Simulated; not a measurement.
## The stack of W2CF2 MXene under 2H-MoS2, upper layer turned by 180° between two gates

Aim: screening and gap of the neutral stack of W2CF2 MXene under 2H-MoS2, upper layer turned by 180° between oppositely charged gates.

Program: an electronic-structure code. Level of theory: plane-wave DFT, PBE-D3(BJ), built-in PAW. Results are calculated unless marked as measured.

This is a report of a sequence of runs, with most program output left out.

## 1. The starting structure

The cell holds 8 atoms: 2 F, 2 W, 1 C, 2 S and 1 Mo. Cell: a = 3.153 Å, b = 3.153 Å, c = 51.830 Å, α = 90.0°, β = 90.0°, γ = 120.0°. Regions: layer 1: W2CF2 MXene, 5 atoms (2 F, 2 W and 1 C); layer 2: 2H-MoS2, 3 atoms (2 S and 1 Mo). Vacuum lies along c.

## 2. Relaxing the slab

The starting cell is a guess, so the in-plane lattice and the atoms are relaxed first, with the slab cut off from its images along the normal.

File input.yaml:

```yaml
crystal:
  lattice:
    - [3.152704, 0.0, 0.0]
    - [-1.576352, 2.7303217546, 0.0]
    - [0.0, 0.0, 51.8301926634]
  atoms:
    - { symbol: F, position: [0.3333333333, 0.6666666667, 0.3993811124] }
    - { symbol: W, position: [0.6666666667, 0.3333333333, 0.4172393276] }
    - { symbol: C, position: [0.0, 0.0, 0.4410324617] }
    - { symbol: W, position: [0.3333333333, 0.6666666667, 0.4648255959] }
    - { symbol: F, position: [0.6666666667, 0.3333333333, 0.4826838111] }
    - { symbol: S, position: [0.0, 0.0, 0.5376710657] }
    - { symbol: Mo, position: [0.3333333333, 0.6666666667, 0.5691449767] }
    - { symbol: S, position: [0.0, 0.0, 0.6006188876] }
  periodic: [true, true, false]
kpoints:
  mp_grid: { grid: [12, 12, 1] }
hamiltonian:
  xc: pbe
  dispersion: d3bj
scf:
  occupations: { method: fermi_dirac, width: 0.05 }
  convergence: { dr2_threshold: 1.0e-09 }
relax:
  f_tol: 0.004
  max_steps: 90
  cell: {}
output:
  write_potential: true
  write_density: true
  volumetric_format: npy
```

Launch:

```bash
$ dft run input.yaml --threads 4 --pin off --max-ram 6144MiB --backend cpu --events-out ev --progress --plain --runs-dir out
```

The job ended after 1.7 min (4 threads of Intel Xeon Platinum 8488C (Sapphire Rapids), shared host; peak memory 1.1 GiB).

This run has no spin polarisation, although Mo can carry a moment.

Relaxation path:

| step | energy less that of the first step (eV) | largest force component (eV/Å) | volume (Å³) |
| --- | --- | --- | --- |
| 1 | 0.0000 | 7.5393 | 446.15 |
| 2 | -2.8979 | 4.7573 | 448.29 |
| 3 | -3.1357 | 5.4365 | 454.62 |
| 4 | -3.6899 | 0.9181 | 468.91 |
| 5 | -3.7107 | 0.1903 | 472.23 |
| 6 | -3.7124 | 0.0883 | 472.65 |
| 7 | -3.7127 | 0.0148 | 472.78 |
| 8 | -3.7129 | 0.0019 | 472.56 |
| 9* | -3.7305 | 0.0021 | 472.56 |
| 10 | -3.7304 | 0.0031 | 473.41 |
| 11* | -3.7308 | 0.0031 | 473.41 |

Relaxation steps marked * repeat the geometry before them on a plane-wave basis chosen anew for their cell, so energy and pressure can jump there.

The run keeps the 6 symmetry operations that it works with, so distortions that break them were not tested.

| cell as run | before | after | change |
| --- | --- | --- | --- |
| a (Å) | 3.153 | 3.248 | +3.0 % |
| b (Å) | 3.153 | 3.248 | +3.0 % |

The atoms that moved most (Å, along periodic axes as changes of fractional coordinates times the final cell, across vacuum about the mean position):

| atom | dx | dy | dz | length |
| --- | --- | --- | --- | --- |
| W2 | 0.000 | 0.000 | 0.383 | 0.383 |
| S8 | 0.000 | 0.000 | -0.231 | 0.231 |
| F5 | 0.000 | 0.000 | 0.210 | 0.210 |
| W4 | 0.000 | 0.000 | -0.210 | 0.210 |
| Mo7 | 0.000 | 0.000 | -0.136 | 0.136 |
| C3 | 0.000 | 0.000 | 0.084 | 0.084 |
| F1 | 0.000 | 0.000 | -0.065 | 0.065 |
| S6 | 0.000 | 0.000 | -0.035 | 0.035 |

Numbers from this step:

- energy at zero smearing: -29400.5323 eV

The lattice constant a goes from 3.153 to 3.248 Å.

## 3. Gated layer, displacement field 0, start network

The slab is cut off from its images along the normal. Two sheets of opposite charge stand for the gates, so the stack stays neutral in a displacement field; barriers ahead of the sheets keep electrons from leaking to them. The uncharged case sets the zero.

The cell differs from the one that the last finished run ended in (c 51.830 → 50.664 Å).

File input.yaml:

```yaml
crystal:
  lattice:
    - [3.2475823732, 0.0, 0.0]
    - [-1.6237911866, 2.8124888361, 0.0]
    - [0.0, 0.0, 50.6644124577]
  atoms:
    - { symbol: F, position: [0.3333333333, 0.6666666667, 0.3987019492] }
    - { symbol: W, position: [0.6666666667, 0.3333333333, 0.4258225325] }
    - { symbol: C, position: [0.0, 0.0, 0.4442481956] }
    - { symbol: W, position: [0.3333333333, 0.6666666667, 0.4628041881] }
    - { symbol: F, position: [0.6666666667, 0.3333333333, 0.4893492071] }
    - { symbol: S, position: [0.0, 0.0, 0.5407791821] }
    - { symbol: Mo, position: [0.3333333333, 0.6666666667, 0.5709740235] }
    - { symbol: S, position: [0.0, 0.0, 0.6012980508] }
  periodic: [true, true, false]
  symmetry: { detect: true }
kpoints:
  mp_grid: { grid: [30, 30, 1] }
  band_path:
    path: [[0, 0, 0], [0.5, 0, 0], [0.33333333, 0.33333333, 0], [0, 0, 0]]
    npoints: 16
hamiltonian:
  xc: pbe
  dispersion: d3bj
scf:
  occupations: { method: fermi_dirac, width: 0.02585 }
  convergence: { dr2_threshold: 1.0e-10 }
output:
  forces: true
  eigenvalues: true
  dos: { projected: true, e_range: [-3, 3], de: 0.01 }
  write_potential: true
  write_density: true
  volumetric_format: npy
  elf: true
external_charges:
  - { charge: 0, barrier: 10, axis: 3, height: 34.964, sigma: 0.25 }
  - { charge: 0, barrier: 10, axis: 3, height: 15.7, sigma: 0.25 }
```

Elapsed: 71 s, on 4 threads; peak memory 1.8 GiB.

Numbers from this step:

- energy at zero smearing: -29400.5330 eV
- potential beyond the upper barrier and gate, less the barrier, from the Fermi level: 4.583 eV

Running mean over a fixed 2.7 Å (it still follows the layers) of the planar mean; beyond a gate it holds the 10 eV model barrier. The electron's electrostatic potential energy less the Fermi level by z:

| z (Å) | electron's electrostatic potential energy less the Fermi level (eV) |
| --- | --- |
| 4 | 14.3 |
| 5 | 14.3 |
| 6 | 14.3 |
| 7 | 14.3 |
| 8 | 14.3 |
| 9 | 14.3 |
| 10 | 14.3 |
| 11 | 14.3 |
| 12 | 14.3 |
| 13 | 14.3 |
| 14 | 14.2 |
| 15 | 11.9 |
| 16 | 8.14 |
| 17 | 4.71 |
| 18 | 4.20 |
| 19 | 2.08 |
| 20 | -3.20 |
| 21 | -11.0 |
| 22 | -15.4 |
| 23 | -15.5 |
| 24 | -11.2 |
| 25 | -3.56 |
| 26 | -0.911 |
| 27 | -3.54 |
| 28 | -10.7 |
| 29 | -11.7 |
| 30 | -9.82 |
| 31 | -2.64 |
| 32 | 2.14 |
| 33 | 4.45 |
| 34 | 6.00 |
| 35 | 9.72 |
| 36 | 13.4 |
| 37 | 14.6 |
| 38 | 14.6 |
| 39 | 14.6 |
| 40 | 14.6 |
| 41 | 14.6 |
| 42 | 14.6 |
| 43 | 14.6 |
| 44 | 14.6 |
| 45 | 14.6 |
| 46 | 14.6 |

The density of states has structure finer than the step of the table below, so its rows give means over 0.2 eV, whole bins alone (the curve runs from -3 to 1.17 eV). Peaks (eV: height): -2.41: 5.48, -2.23: 9.99, -0.56: 8.89, 0.59: 15.7, 0.85: 14.2, 0.97: 16.1, 1.09: 18.0.

Table of density of states by energy, zero at the Fermi level; means over each step:

| energy (eV) | density of states (states/eV a cell) |
| --- | --- |
| -2.8 | 3.93 |
| -2.6 | 3.16 |
| -2.4 | 3.81 |
| -2.2 | 4.87 |
| -2.0 | 3.82 |
| -1.8 | 2.56 |
| -1.6 | 1.73 |
| -1.4 | 1.38 |
| -1.2 | 1.03 |
| -1.0 | 0.704 |
| -0.8 | 1.74 |
| -0.6 | 3.23 |
| -0.4 | 1.79 |
| -0.2 | 2.13 |
| 0.0 | 0.857 |
| 0.2 | 3.33 |
| 0.4 | 2.31 |
| 0.6 | 9.36 |
| 0.8 | 8.70 |
| 1.0 | 12.8 |

Projected DOS per atom over height of the atomic layer and energy from the Fermi level. Layers: F W C W F S Mo S from below.

Ten even steps from '0' (0.00 states/eV) to '9' (3.61 states/eV), each cell a mean:
```
09090282
07070182
04050271
02020171
02020010
02020010
01010000
02020000
02020000
03030000
02010000
00000000
00000000
00000010
00000010
01010030
01010151
01010161
01010222
01010202
01010202
01010303
```
Columns: height of the atomic layer (Å) from 20.2 to 30.5 (not evenly spaced); rows upwards: energy from the Fermi level (eV) from -2.98 to 1.17.

The electronic bands at the labelled points (eV, zero at the Fermi level):

| point | band 33 | band 34 | band 35 | band 36 | band 37 | band 38 | band 39 | band 40 |
| --- | --- | --- | --- | --- | --- | --- | --- | --- |
| Γ | -3.10 | -2.91 | -1.22 | -0.57 | -0.06 | 0.79 | 0.79 | 1.18 |
| halfway | -2.62 | -2.32 | -2.03 | -0.85 | 0.27 | 0.77 | 0.83 | 0.95 |
| M | -2.61 | -2.02 | -0.71 | -0.08 | 0.26 | 0.58 | 1.09 | 1.10 |
| halfway | -3.14 | -1.81 | -1.53 | -0.88 | 0.46 | 1.07 | 1.11 | 1.42 |
| K | -2.35 | -2.15 | -2.12 | -1.50 | -0.04 | 1.15 | 1.18 | 1.80 |
| halfway | -2.81 | -2.41 | -2.17 | -0.26 | 0.17 | 0.55 | 0.83 | 0.97 |
| Γ | -3.10 | -2.91 | -1.22 | -0.57 | -0.06 | 0.79 | 0.79 | 1.18 |

Force by atom:

| atom | x (eV/Å) | y (eV/Å) | z (eV/Å) | size |
| --- | --- | --- | --- | --- |
| F1 | 0.0000 | 0.0000 | 0.0097 | 0.0097 |
| W2 | 0.0000 | 0.0000 | 0.0439 | 0.0439 |
| C3 | 0.0000 | 0.0000 | 0.0000 | 0.0000 |
| W4 | 0.0000 | 0.0000 | -0.0513 | 0.0513 |
| F5 | 0.0000 | 0.0000 | -0.0014 | 0.0014 |
| S6 | 0.0000 | 0.0000 | -0.0032 | 0.0032 |
| Mo7 | 0.0000 | 0.0000 | -0.0009 | 0.0009 |
| S8 | 0.0000 | 0.0000 | 0.0031 | 0.0031 |

ELF in the ca plane at fractional y = 0.667, with atoms of F and W and Mo within 0.2 Å of it. It is the smooth field of the valence electrons, not physical close to the nuclei.

Values, 5 rows by 16 columns, each cell a mean:
```
0.00 0.00 0.00 0.00 0.00 0.00 0.01 0.05 0.25 0.36 0.38 0.19 0.34 0.23 0.74 0.55
0.00 0.00 0.00 0.00 0.00 0.00 0.11 0.28 0.18 0.34 0.32 0.17 0.21 0.16 0.64 0.42
0.00 0.00 0.00 0.00 0.00 0.03 0.44 0.76 0.31 0.31 0.53 0.46 0.06 0.03 0.22 0.41
0.00 0.00 0.00 0.00 0.00 0.03 0.50 0.72 0.37 0.31 0.48 0.54 0.07 0.02 0.16 0.47
0.00 0.00 0.00 0.00 0.00 0.01 0.23 0.54 0.18 0.33 0.39 0.23 0.11 0.11 0.49 0.37
```
Columns run along c (16.0 Å, from fractional 0.25 to 0.57 of the cell), rows up along a (3.2 Å). Atoms in or near the plane, at fractional coordinates: F at (0.40, 0.33), W at (0.46, 0.33).

Electrostatic potential energy in the ca plane at fractional y = 0.667, with atoms of F and W and Mo within 0.2 Å of it. With pseudopotentials it is smooth inside the atoms' cores, unlike the true potential.

Values in eV, 5 rows by 16 columns, each cell a mean:
```
 -8 -21 -11  -7  -4  -1  -4 -11  -6  -6 -11  -2   0   0   1   9
 -7 -15 -11 -17  -6  -1  -3  -8 -13 -11  -7  -2   0   0   1   9
-26  -6 -24 -58 -17  -2  -1  -6 -50 -41  -4  -1   0   0   1   9
-35  -5 -29 -65 -20  -2  -1  -7 -58 -48  -4   0   0   0   1   9
 -9 -11 -14 -31  -9  -1  -2  -6 -26 -21  -5  -1   0   0   1   9
```
Columns run along c (16.0 Å, from fractional 0.40 to 0.71 of the cell; values clipped at the 3rd and 97th percentile), rows up along a (3.2 Å). Atoms in or near the plane, at fractional coordinates: F at (0.40, 0.33), W at (0.46, 0.33), Mo at (0.57, 0.33).

Valence density in the ca plane at fractional y = 0.667, with atoms of F and W and Mo within 0.2 Å of it. It is the smooth field of the valence electrons, not physical close to the nuclei.

Values in units of 1e0 e/Å³, 5 rows by 16 columns, each cell a mean:
```
0.0 0.0 0.0 0.0 0.0 0.0 0.0 0.1 0.5 0.7 0.4 0.2 0.2 0.1 0.4 0.4
0.0 0.0 0.0 0.0 0.0 0.0 0.0 0.2 0.4 0.6 0.7 0.3 0.1 0.1 0.3 0.4
0.0 0.0 0.0 0.0 0.0 0.0 0.2 3.8 0.5 0.4 3.4 1.9 0.1 0.0 0.1 1.5
0.0 0.0 0.0 0.0 0.0 0.0 0.3 6.7 0.7 0.5 4.1 2.6 0.1 0.0 0.1 2.1
0.0 0.0 0.0 0.0 0.0 0.0 0.1 0.7 0.3 0.5 1.4 0.7 0.1 0.0 0.2 0.6
```
Columns run along c (16.0 Å, from fractional 0.25 to 0.57 of the cell), rows up along a (3.2 Å). Atoms in or near the plane, at fractional coordinates: F at (0.40, 0.33), W at (0.46, 0.33).

There is no gap.

## 4. Gated layer, displacement field 0.543 V/nm

Edit input.yaml of step 3 so:

```diff
@@ -30,3 +30,2 @@
   eigenvalues: true
-  dos: { projected: true, e_range: [-3, 3], de: 0.01 }
   write_potential: true
@@ -34,5 +33,6 @@
   volumetric_format: npy
-  elf: true
 external_charges:
   - { charge: 0, barrier: 10, axis: 3, height: 34.964, sigma: 0.25 }
+  - { charge: -0.00274, axis: 3, height: 36.464, sigma: 0.5 }
   - { charge: 0, barrier: 10, axis: 3, height: 15.7, sigma: 0.25 }
+  - { charge: 0.00274, axis: 3, height: 14.2, sigma: 0.5 }
```

Run time: 96 s. Hardware: 4 threads; peak memory 1.7 GiB; 6.3 min of CPU time.

Numbers from this step:

| Property | Result |
| --- | --- |
| energy at zero smearing | -29400.5314 eV |
| potential beyond the upper barrier and gate, less the barrier, from the Fermi level | 4.866 eV |

The electronic bands at the labelled points (eV, zero at the Fermi level):

| point | band 33 | band 34 | band 35 | band 36 | band 37 | band 38 | band 39 | band 40 |
| --- | --- | --- | --- | --- | --- | --- | --- | --- |
| Γ | -3.09 | -2.90 | -1.21 | -0.57 | -0.07 | 0.79 | 0.79 | 1.19 |
| halfway | -2.60 | -2.32 | -2.02 | -0.85 | 0.27 | 0.78 | 0.84 | 0.95 |
| M | -2.60 | -2.01 | -0.71 | -0.09 | 0.26 | 0.59 | 1.08 | 1.11 |
| halfway | -3.13 | -1.80 | -1.54 | -0.88 | 0.46 | 1.07 | 1.11 | 1.43 |
| K | -2.36 | -2.15 | -2.12 | -1.49 | -0.03 | 1.15 | 1.18 | 1.81 |
| halfway | -2.81 | -2.39 | -2.17 | -0.27 | 0.17 | 0.56 | 0.83 | 0.97 |
| Γ | -3.09 | -2.90 | -1.21 | -0.57 | -0.07 | 0.79 | 0.79 | 1.19 |

Force by atom:

| atom | x (eV/Å) | y (eV/Å) | z (eV/Å) | size |
| --- | --- | --- | --- | --- |
| F1 | 0.0000 | 0.0000 | -0.0078 | 0.0078 |
| W2 | 0.0000 | 0.0000 | 0.0671 | 0.0671 |
| C3 | 0.0000 | 0.0000 | -0.0011 | 0.0011 |
| W4 | 0.0000 | 0.0000 | -0.0527 | 0.0527 |
| F5 | 0.0000 | 0.0000 | -0.0048 | 0.0048 |
| S6 | 0.0000 | 0.0000 | -0.0061 | 0.0061 |
| Mo7 | 0.0000 | 0.0000 | -0.0033 | 0.0033 |
| S8 | 0.0000 | 0.0000 | 0.0085 | 0.0085 |

There is no gap.

Of the bands kept, 2 cross the Fermi level on this path.

## 5. Gated layer, displacement field 1.09 V/nm

Edit input.yaml of step 4 so:

```diff
@@ -35,4 +35,4 @@
   - { charge: 0, barrier: 10, axis: 3, height: 34.964, sigma: 0.25 }
-  - { charge: -0.00274, axis: 3, height: 36.464, sigma: 0.5 }
+  - { charge: -0.00548, axis: 3, height: 36.464, sigma: 0.5 }
   - { charge: 0, barrier: 10, axis: 3, height: 15.7, sigma: 0.25 }
-  - { charge: 0.00274, axis: 3, height: 14.2, sigma: 0.5 }
+  - { charge: 0.00548, axis: 3, height: 14.2, sigma: 0.5 }
```

Wall time 99 s (4 threads); peak memory 1.7 GiB; 6.5 min of CPU time.

There is no gap.

## 6. Gated layer, displacement field 2.17 V/nm

Edit input.yaml of step 5 so:

```diff
@@ -30,2 +30,3 @@
   eigenvalues: true
+  dos: { projected: true, e_range: [-3, 3], de: 0.01 }
   write_potential: true
@@ -33,6 +34,7 @@
   volumetric_format: npy
+  elf: true
 external_charges:
   - { charge: 0, barrier: 10, axis: 3, height: 34.964, sigma: 0.25 }
-  - { charge: -0.00548, axis: 3, height: 36.464, sigma: 0.5 }
+  - { charge: -0.010961, axis: 3, height: 36.464, sigma: 0.5 }
   - { charge: 0, barrier: 10, axis: 3, height: 15.7, sigma: 0.25 }
-  - { charge: 0.00548, axis: 3, height: 14.2, sigma: 0.5 }
+  - { charge: 0.010961, axis: 3, height: 14.2, sigma: 0.5 }
```

Wall time 96 s (4 threads); peak memory 1.8 GiB; 6.3 min of CPU time.

There is no gap.

## 7. Gated layer, displacement field 4.34 V/nm

Edit input.yaml of step 6 so:

```diff
@@ -37,4 +37,4 @@
   - { charge: 0, barrier: 10, axis: 3, height: 34.964, sigma: 0.25 }
-  - { charge: -0.010961, axis: 3, height: 36.464, sigma: 0.5 }
+  - { charge: -0.021921, axis: 3, height: 36.464, sigma: 0.5 }
   - { charge: 0, barrier: 10, axis: 3, height: 15.7, sigma: 0.25 }
-  - { charge: 0.010961, axis: 3, height: 14.2, sigma: 0.5 }
+  - { charge: 0.021921, axis: 3, height: 14.2, sigma: 0.5 }
```

It took 91 s on 4 threads; peak memory 1.8 GiB.

Running mean over a fixed 2.7 Å (it still follows the layers) of the planar mean; beyond a gate it holds the 10 eV model barrier. Table of electron's electrostatic potential energy less the Fermi level by z:

z (Å), electron's electrostatic potential energy less the Fermi level (eV) and a bar from the least value:
```
        4       11.8 #########################
        5       11.8 #########################
        6       11.8 #########################
        7       11.8 #########################
        8       11.8 #########################
        9       11.8 #########################
       10       11.8 #########################
       11       11.8 #########################
       12       11.8 #########################
       13       11.8 #########################
       14       11.9 #########################
       15        9.8 #######################
       16        6.4 ####################
       17        3.4 ##################
       18        3.3 #################
       19        1.6 ################
       20       -3.4 ###########
       21      -11.1 ####
       22      -15.4 
       23      -15.5 
       24      -11.2 ####
       25       -3.5 ###########
       26       -0.8 ##############
       27       -3.4 ###########
       28      -10.6 #####
       29      -11.6 ####
       30       -9.6 #####
       31       -2.4 ############
       32        2.6 #################
       33        5.3 ###################
       34        7.3 #####################
       35       11.4 #########################
       36       15.5 #############################
       37       16.9 ##############################
       38       16.9 ##############################
       39       16.9 ##############################
       40       16.9 ##############################
       41       16.9 ##############################
       42       16.9 ##############################
       43       16.9 ##############################
       44       16.9 ##############################
       45       16.9 ##############################
       46       16.9 ##############################
```

There is no gap.

## 8. The series together

This step: plane-wave DFT, PBE-D3(BJ), built-in PAW; response to a displacement field between two gates.

The potential behind each gate is read from every run and counted from the uncharged case.

Numbers from this step:

```
electrostatic distance between the gates : 11.17 Å
geometric distance between the gates     : 22.26 Å
```

Electron's potential behind the upper gate less behind the lower, less the value without field. The step of the electron's potential energy between the gates by displacement field D/eps0:

| displacement field D/eps0 (V/nm) | step of the electron's potential energy between the gates (eV) |
| --- | --- |
| 0.00 | 0 |
| 0.54 | 0.597 |
| 1.09 | 1.19 |
| 2.17 | 2.39 |
| 4.34 | 4.85 |

By hand: 4.34 V/nm over the 22.26 Å between the sheets would give 9.67 V in vacuum; the run has 4.85 V, as over 11.17 Å.

(Continued in part 2 of 2.)

[Logs are printed without paths, hosts, clocks, repeated set-up lines and the standing remarks that a program may print on its own settings, such as how far it seeks lower states.]

[Hosts, paths, dates, database ids (printed as entryN), source tags and the programs' standing remarks are cut or masked in the printed files.]

[Maps of the electrostatic potential energy from the program leave out the sawtooth potential of an applied field or a dipole correction, so their vacuum need not be flat; planar profiles and work functions include it.]
